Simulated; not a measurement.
Level of theory: DFT PBE, scalar-relativistic, plane waves, PAW. All cells share a 420 eV cutoff and Γ-centred k meshes spaced at most about 0.3 Å⁻¹ (about 0.25 or finer for metals, 2π included). No spin polarisation.

These are static total energies at zero pressure.

Two forms of Nb3B5 were relaxed alike.

1.

```cif
data_structure
_symmetry_space_group_name_H-M 'P-6m2'
_symmetry_Int_Tables_number 187
_cell_length_a 3.1213
_cell_length_b 3.1213
_cell_length_c 9.6429
_cell_angle_alpha 90.000
_cell_angle_beta 90.000
_cell_angle_gamma 120.000
_cell_volume 81.36
loop_
_atom_site_label
_atom_site_type_symbol
_atom_site_symmetry_multiplicity
_atom_site_Wyckoff_symbol
_atom_site_fract_x
_atom_site_fract_y
_atom_site_fract_z
_atom_site_occupancy
Nb1 Nb 2 g 0.00000 0.00000 0.15776 1
Nb2 Nb 1 b 0.00000 0.00000 0.50000 1
B1 B 1 c 0.33333 0.66667 0.00000 1
B2 B 2 h 0.33333 0.66667 0.32946 1
B3 B 2 i 0.66667 0.33333 0.32387 1
```

2.

```cif
data_structure
_symmetry_space_group_name_H-M 'P4mm'
_symmetry_Int_Tables_number 99
_cell_length_a 5.0230
_cell_length_b 5.0230
_cell_length_c 3.2934
_cell_angle_alpha 90.000
_cell_angle_beta 90.000
_cell_angle_gamma 90.000
_cell_volume 83.09
loop_
_atom_site_label
_atom_site_type_symbol
_atom_site_symmetry_multiplicity
_atom_site_Wyckoff_symbol
_atom_site_fract_x
_atom_site_fract_y
_atom_site_fract_z
_atom_site_occupancy
Nb1 Nb 2 c 0.50000 0.00000 0.11094 1
Nb2 Nb 1 b 0.50000 0.50000 0.61684 1
B1 B 4 d 0.17955 0.17955 0.60919 1
B2 B 1 a 0.00000 0.00000 0.97866 1
```

Question: Which is lower in energy, and by how much?

Answer: Cell 1 is lower, by 0.40 eV/atom. Cell 1 has space group P-6m2 (No. 187), 10.2 Å³/atom and no gap on its mesh; cell 2 has space group P4mm (No. 99), 10.4 Å³/atom and no gap. Counting B atoms around Nb (those within 1.25 times the shortest such distance or 1.15 times the sum of covalent radii; a slash parts the counts of unlike sites), cell 1 has Nb 9/12 and cell 2 has Nb 4/10. Cell 1 holds B–B nets (shortest 1.80 Å); cell 2 holds B–B units of three or more atoms (shortest 1.76 Å). In cell 1, Nb on a site of symmetry 3m has 9 B at 2.36–2.45 Å; Nb on a site of symmetry -6m2 is surrounded by 12 B at 2.44–2.48 Å; around B on a site of symmetry -6m2 lie 6 Nb at 2.36 Å; 2 more sites not described. In cell 2, Nb on a site of symmetry 2mm has 10 B at 2.47–2.55 Å and 4 Nb at 2.99–3.01 Å; Nb on a site of symmetry 4mm has 4 B at 2.28 Å and 8 Nb at 2.99–3.01 Å; B on a site of symmetry m is surrounded by 3 B at 1.76–1.80 Å, 1 Nb at 2.28 Å, 1 B at 2.44 Å, 4 Nb at 2.47–2.48 Å and 1 B at 2.55 Å; 1 more site not described. Both come from invented guesses. The lowest form computed isn't among them: it has space group P-62m (No. 189), 10.2 Å³/atom and lies 60 meV/atom below the best shown.

Cells relaxed within their symmetry can be saddle points. Some candidate types were left out of the draw beforehand, so a known form may be missing.
